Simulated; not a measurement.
# Bi started on a Hf site next to H started in the widest void in monoclinic HfO2, 97 atoms, charge 0 (first site at 0.639, 0.521, 0.604 in fractions of the cell)

All numbers come from an electronic-structure code (PAW, plane waves, no spin–orbit coupling) at the single k point (¼, ¼, ¼) without its symmetry partners. The atoms were relaxed with PBEsol in a fixed cell; other functionals are single points on those atoms unless said otherwise. The valence top and gap of the host come from its small cell on a dense mesh, with the band extrema sought between the mesh points, lined up by the mean potential, PBEsol gap 3.97 eV, HSE06 gap 5.67 eV.

Cell: a = 10.192 Å, b = 10.353 Å, c = 10.541 Å, α = 90.00°, β = 99.61°, γ = 90.00°.

Nearest atoms after relaxation, from the placed atom (for vacancies from the middle of the vacant sites): O at 2.18 Å, O at 2.20 Å, O at 2.27 Å, O at 2.36 Å, O at 2.39 Å, O at 2.39 Å, O at 2.46 Å, H at 2.94 Å.

Chemical potentials μ are those of reference phases of the elements at zero temperature by the same functional (the usual solids, diamond for C, grey Sn, and the molecules H2, N2, O2, F2, Cl2, Br2 and S8).

```tsv
functional	E(defect) − E(host) − Σ nμ + q·E_VBM (eV)	monopole (eV)	alignment (eV)	formation energy at E_F = VBM (eV)	moment (μB)	wall time, shared host
PBEsol	7.72	0.00	0.00	7.72	0 (no spin)	17 s on NVIDIA GB200 (relaxation)
```

(1) Estimate the formation energy and moment that HSE06 gives on these atoms.

HSE06 one-electron levels near the gap (the ten most localised at most), from the host's valence top:

```tsv
level (eV)	spin	filling	atoms sharing it	element of the atom with most weight
-0.27	both	2.00	36.1	spread
-0.10	both	2.00	20.4	O
-0.04	both	2.00	25.4	O
1.34	both	2.00	10.3	Bi
5.96	both	0.00	50.8	spread
```

All elements are taken at their own reference at once; growth conditions shift these energies, within the limits that competing phases set.

One k point and a cell of this size can leave errors of several tenths of an eV in such numbers.

Results:

(1) 8.80 eV at E_F = VBM, moment 0 (no spin).
